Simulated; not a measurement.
Level of theory: DFT PBE, scalar-relativistic, plane waves, PAW. Cutoff 420 eV, Γ-centred meshes of about 0.25 Å⁻¹ or finer for metals and 0.3 Å⁻¹ for insulators (2π included), Gaussian smearing. No spin polarisation. Cell and atoms relax within the symmetry of the start, first on a coarse mesh.

One candidate of a structure search for ScAl2N3 was a cell proposed by chemical analogy (P3m1), with a guessed size:

Space group P3m1 (No. 156). a = 3.227 Å, b = 3.227 Å, c = 7.664 Å, α = 90.00°, β = 90.00°, γ = 120.00°
| atom | site | symmetry | x | y | z |
| --- | --- | --- | --- | --- | --- |
| Sc | 1a | 3m. | 0.0000 | 0.0000 | 0.1600 |
| Al | 1c | 3m. | 0.6667 | 0.3333 | 0.5800 |
| Al | 1a | 3m. | 0.0000 | 0.0000 | 0.9150 |
| N | 1c | 3m. | 0.6667 | 0.3333 | 0.3300 |
| N | 1a | 3m. | 0.0000 | 0.0000 | 0.6650 |
| N | 1b | 3m. | 0.3333 | 0.6667 | 0.0000 |

Question: What does it relax into?

Answer: It goes from P3m1 at 11.5 Å³/atom to P3m1 at 11.5 Å³/atom. Conventional cell: a = 3.153 Å, c = 8.001 Å. Sc is surrounded by 3 N at 2.03 Å, 3 N at 2.66 Å and 1 Al at 2.71 Å; Al on its first site has 4 N at 1.86–1.93 Å; Al on its second site has 4 N at 1.88–1.98 Å and 1 Sc at 2.71 Å; N on its first site is surrounded by 1 Al at 1.86 Å and 3 Sc at 2.03 Å; 2 more sites not described.

```xyz
6
Lattice="3.1535 0.0000 0.0000 -1.5767 2.7310 0.0000 0.0000 0.0000 8.0009" Properties=species:S:1:pos:R:3 pbc="T T T"
Sc    0.0000    0.0000    1.7940
Al    1.5767    0.9103    4.5555
Al    0.0000    0.0000    7.0886
N     1.5767    0.9103    2.6977
N     0.0000    0.0000    5.2074
N     0.0000    1.8207    7.8602
```

Question: How far does this end lie above the lowest ScAl2N3 cell of the search, and what is that cell?

Answer: It lies 122 meV/atom above the lowest cell, which is no proven ground state. Space group Cmc2_1 (No. 36), orthorhombic, a = 9.876 Å, b = 5.680 Å, c = 5.023 Å. Around Sc lie 4 N at 2.10–2.17 Å, 1 N at 2.86 Å, 8 Al at 3.09–3.25 Å and 2 Sc at 3.22 Å; Al has 4 N at 1.90–1.93 Å, 4 Sc at 3.09–3.25 Å, 6 Al at 3.11–3.24 Å and 1 N at 3.12 Å; around N on a site of symmetry 1 lie 3 Al at 1.90 Å and 1 Sc at 2.10 Å; N on a site of symmetry m has 2 Al at 1.93 Å and 2 Sc at 2.12–2.17 Å. Counting N atoms around Al and Sc (those within 1.25 times the shortest such distance or 1.15 times the sum of covalent radii, 1.27 where that leaves under three; a plus sign parts nearer from farther groups), the guess's end has Sc 3+3, Al 4 and the lowest cell has Sc 4, Al 4. The lowest cell has 11.7 Å³/atom and a gap of 2.99 eV on its mesh, against a gap of 3.26 eV for the guess's end.

Kohn–Sham gaps at this level usually fall short of measured ones. The guess's end is held by its symmetry and can be a saddle point. Some structure types and database cells were kept out of the candidates from the start, so a known form may be missing.

Relaxation keeps the layered topology of the guess but not its near-regular ScN6 octahedron. Sc moves towards one nitrogen layer, leaving three short bonds at 2.03 Å and three weak contacts at 2.66 Å. The coordinates suggest why: the N triangle on the far side of Sc is also the base of an AlN4 tetrahedron, so two highly charged cations face each other across a shared face. Their repulsion probably drives Sc away, and even then the Sc–Al distance is only 2.71 Å.

The Cmc2_1 cell avoids this conflict, with four Sc–N bonds of 2.10–2.17 Å and no Sc–Al contact below 3.09 Å, which plausibly accounts for much of the 122 meV/atom. Packing density hardly separates the two cells, and the wider gap belongs to the less stable one, so neither explains the ordering. The energy difference ranks polymorphs only; it doesn't show whether either resists separation into rock-salt ScN and wurtzite AlN.

Timing: 3 of the runs behind this (PBE cell relaxation; inputs of 6 to 12 atoms) took 7.7 to 66 s of wall time each, on one thread of Intel Xeon 6975P-C (Granite Rapids). Launch command: `dft run input.yaml --threads 1 --pin off --max-ram 2560MiB --backend cpu --events-out ev --progress --plain --runs-dir out`. The hosts were shared with other jobs. The program was a development build.
